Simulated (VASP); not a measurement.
# AlGaAs2 (distorted ordered alloy on zincblende lattice): a PBE single-point calculation in VASP

INCAR

```
LASPH = .TRUE.
IBRION = -1
LWAVE = .FALSE.
NBANDS = 21
ENCUT = 520
PREC = Accurate
ISMEAR = -1
NSW = 0
EDIFF = 1E-7
GGA = PE
ISIF = 2
LREAL = .FALSE.
SIGMA = 0.02
NELM = 120
LCHARG = .FALSE.
```

KPOINTS

```
KPOINTS created by Atomic Simulation Environment
0
Gamma
6 6 6
0 0 0
```

POSCAR

```
Al Ga As
 1.0000000000000000
     2.2216000000000000    1.0215000000000001    6.5843999999999996
    -1.8409000000000000    1.0725000000000000    6.4587000000000003
     0.2345000000000000   -2.3470000000000000    6.5663000000000000
 Al  Ga  As
   1   1   2
Cartesian
 -1.7406006500000000  1.0556350500000000  6.4345808099999999
  0.3332198799999999 -0.1723291999999998  9.8269675599999999
  0.2021894000000000 -0.2665195000000000  7.5409204999999995
  0.6359802900000002 -0.2331876999999999 17.1757466900000004
```

VASP ran with the recommended PBE PAW datasets (26 valence electrons in the cell).

Command

```
mpirun -np 1 vasp_std
```

From OUTCAR

```
k-points           NKPTS =    112   k-points in BZ     NKDIM =    112   number of bands    NBANDS=     21

   NELECT =      26.0000    total number of electrons

   dimension x,y,z NGX =    54 NGY =   54 NGZ =   54
   dimension x,y,z NGXF=   108 NGYF=  108 NGZF=  108

  energy-cutoff  :      520.00
  volume of cell :       90.01
      direct lattice vectors                 reciprocal lattice vectors
     2.221600000  1.021500000  6.584400000     0.246652233  0.151123375  0.045207592
    -1.840900000  1.072500000  6.458700000    -0.246209351  0.144914925  0.060589894
     0.234500000 -2.347000000  6.566300000    -0.005157338 -0.294080194  0.047363535

 k-points in reciprocal lattice and weights: KPOINTS created by Atomic Simulation Env
   0.00000000  0.00000000  0.00000000       0.005
   0.16666667 -0.00000000  0.00000000       0.009
   0.33333333 -0.00000000  0.00000000       0.009
   0.50000000  0.00000000  0.00000000       0.005
  -0.00000000  0.16666667  0.00000000       0.009
   0.16666667  0.16666667  0.00000000       0.009
   0.33333333  0.16666667  0.00000000       0.009
   0.50000000  0.16666667  0.00000000       0.009
   ...

 E-fermi :   4.6372

 k-point     1 :       0.0000    0.0000    0.0000
  band No.  band energies     occupation
      1     -10.9171      2.00000
      2     -10.8275      2.00000
      3     -10.8071      2.00000
      4     -10.7528      2.00000
      5     -10.7429      2.00000
      6      -8.5090      2.00000
      7      -6.6129      2.00000
      8      -2.4707      2.00000
      9       2.8313      2.00000
     10       3.1326      2.00000
     11       3.6152      2.00000
     12       4.0072      2.00000
     13       4.3666      2.00000
     14       4.9069      0.00000
     15       6.0728      0.00000
     16       7.4691      0.00000
     17       8.1340      0.00000
     18       8.2256      0.00000
     19       8.6118      0.00000
     20       9.3334      0.00000
     21      11.8321      0.00000

 k-point     2 :       0.1667   -0.0000    0.0000
  band No.  band energies     occupation
      1     -10.9119      2.00000
      2     -10.8436      2.00000
      3     -10.7980      2.00000
      4     -10.7518      2.00000
      5     -10.7458      2.00000
      6      -8.2288      2.00000
      7      -6.4599      2.00000
      8      -2.2860      2.00000
      9       1.1378      2.00000
     10       2.3731      2.00000
     11       2.7976      2.00000
     12       3.3200      2.00000
     13       3.4424      2.00000
     14       6.2891      0.00000
     15       6.9686      0.00000
     16       7.7096      0.00000
     17       8.5456      0.00000
     18       8.7280      0.00000
     19       9.2458      0.00000
     20       9.8693      0.00000
     21      11.3960      0.00000

 k-point     3 :       0.3333   -0.0000    0.0000
  band No.  band energies     occupation
      1     -10.9069      2.00000
      2     -10.8667      2.00000
      3     -10.7847      2.00000
      4     -10.7514      2.00000
      5     -10.7464      2.00000
      6      -7.4631      2.00000
      7      -6.2084      2.00000
      8      -2.1975      2.00000
      9      -0.2166      2.00000
     10       0.4732      2.00000
     11       2.0612      2.00000
     12       2.2453      2.00000
     13       2.7250      2.00000
     14       6.4153      0.00000
     15       6.7587      0.00000
     16       8.1770      0.00000
     17       9.0999      0.00000
     18       9.8799      0.00000
     19      10.2006      0.00000
     20      11.1344      0.00000
     21      11.5614      0.00000

 k-point     4 :       0.5000    0.0000    0.0000
  band No.  band energies     occupation
      1     -10.9100      2.00000
      2     -10.8719      2.00000
      3     -10.7805      2.00000
      4     -10.7541      2.00000
      5     -10.7413      2.00000
      6      -6.5986      2.00000
      7      -6.4804      2.00000
      8      -2.5020      2.00000
      9      -0.6335      2.00000
     10       0.5549      2.00000
     11       0.8675      2.00000
     12       1.9792      2.00000
     13       2.4710      2.00000
     14       6.2634      0.00000
     15       6.5268      0.00000
     16       8.4504      0.00000
     17       9.4795      0.00000
     18       9.7860      0.00000
     19      10.3160      0.00000
     20      10.6113      0.00000
     21      10.9971      0.00000

 k-point     5 :      -0.0000    0.1667    0.0000
  band No.  band energies     occupation
      1     -10.9149      2.00000
      2     -10.8287      2.00000
      3     -10.8109      2.00000
      4     -10.7562      2.00000
      5     -10.7421      2.00000
      6      -8.2491      2.00000
      7      -6.4985      2.00000
      8      -2.2320      2.00000
      9       1.4212      2.00000
     10       1.9737      2.00000
     11       2.6649      2.00000
     12       3.1736      2.00000
     13       3.8848      2.00000
     14       6.4519      0.00000
     15       7.1933      0.00000
     16       7.5079      0.00000
     17       8.4077      0.00000
     18       8.9570      0.00000
     19       9.1465      0.00000
     20       9.9457      0.00000
     21      11.3126      0.00000

 k-point     6 :       0.1667    0.1667    0.0000
  band No.  band energies     occupation
      1     -10.9132      2.00000
      2     -10.8358      2.00000
      3     -10.8052      2.00000
      4     -10.7543      2.00000
      5     -10.7442      2.00000
      6      -8.1926      2.00000
      7      -6.5202      2.00000
      8      -2.1137      2.00000
      9       1.3220      2.00000
     10       1.8200      2.00000
     11       2.5528      2.00000
     12       3.3323      2.00000
     13       3.9803      2.00000
     14       5.7933      0.00000
     15       6.9484      0.00000
     16       8.1280      0.00000
     17       8.6358      0.00000
     18       8.7247      0.00000
     19       9.3071      0.00000
     20       9.7506      0.00000
     21      11.4019      0.00000

 k-point     7 :       0.3333    0.1667    0.0000
  band No.  band energies     occupation
      1     -10.9087      2.00000
      2     -10.8583      2.00000
      3     -10.7906      2.00000
      4     -10.7548      2.00000
      5     -10.7440      2.00000
      6      -7.6216      2.00000
      7      -6.3067      2.00000
      8      -1.9670      2.00000
      9      -0.0408      2.00000
     10       0.6801      2.00000
     11       1.9277      2.00000
     12       2.5596      2.00000
     13       3.0725      2.00000
     14       6.5907      0.00000
     15       7.3902      0.00000
     16       7.8996      0.00000
     17       8.6819      0.00000
     18       9.4204      0.00000
     19       9.6547      0.00000
     20       9.7874      0.00000
     21      11.6940      0.00000

 k-point     8 :       0.5000    0.1667    0.0000
  band No.  band energies     occupation
      1     -10.9084      2.00000
      2     -10.8692      2.00000
      3     -10.7846      2.00000
      4     -10.7543      2.00000
      5     -10.7427      2.00000
      6      -6.7398      2.00000
      7      -6.2943      2.00000
      8      -2.4118      2.00000
      9      -0.6927      2.00000
     10       0.4874      2.00000
     11       1.1106      2.00000
     12       1.5693      2.00000
     13       2.1262      2.00000
     14       7.1511      0.00000
     15       7.6813      0.00000
     16       8.2499      0.00000
     17       8.6186      0.00000
     18       8.8069      0.00000
     19      10.3580      0.00000
     20      11.3351      0.00000
     21      11.9273      0.00000

 k-point     9 :      -0.3333    0.1667    0.0000
  band No.  band energies     occupation
      1     -10.9064      2.00000
      2     -10.8685      2.00000
      3     -10.7865      2.00000
      4     -10.7512      2.00000
      5     -10.7472      2.00000
      6      -6.9708      2.00000
      7      -6.1105      2.00000
      8      -2.4199      2.00000
      9      -0.5638      2.00000
     10       0.4648      2.00000
     11       0.9194      2.00000
     12       1.4213      2.00000
     13       2.4172      2.00000
     14       7.1827      0.00000
     15       7.6583      0.00000
     16       8.4758      0.00000
     17       8.7951      0.00000
     18       9.5224      0.00000
     19      10.1090      0.00000
     20      10.6712      0.00000
     21      11.8175      0.00000

 ...

  Total        0.1399648      3.9606296      4.8152862      1.3457928      1.6924946     -1.6171715
  in kB        2.4914003     70.4999446     85.7129927     23.9553622     30.1267186    -28.7859544
  external PRESSURE =      52.9014459 kB  Pullay stress =       0.0000000 kB

 POSITION                                       TOTAL-FORCE (eV/Angst)
 -----------------------------------------------------------------------------------
     -1.74060      1.05564      6.43458        -0.391638     -1.581471      0.896042
      0.33322     -0.17233      9.82697         1.137082      0.159475      0.961661
      0.20219     -0.26652      7.54092         0.392252      1.582781     -2.201178
      0.63598     -0.23319     17.17575        -1.137697     -0.160785      0.343475
 -----------------------------------------------------------------------------------
    total drift:                                0.000398     -0.000041     -0.000036

  FREE ENERGIE OF THE ION-ELECTRON SYSTEM (eV)
  ---------------------------------------------------
  free  energy   TOTEN  =       -17.0379569084 eV

  energy  without entropy=      -17.0379569007  energy(sigma->0) =      -17.03795690
```

The gap between bands v and c on the k mesh is 0.54 eV. The least direct gap on the k mesh is 0.54 eV, the pressure is 5.3 GPa and the largest force is 2.74 eV/Å.

Band v is the last that the valence electrons fill when counted band by band, and c is the next.

The run took about 5 min on one core of a shared host (Intel Xeon 6975P-C) and held 0.51 GiB at most.
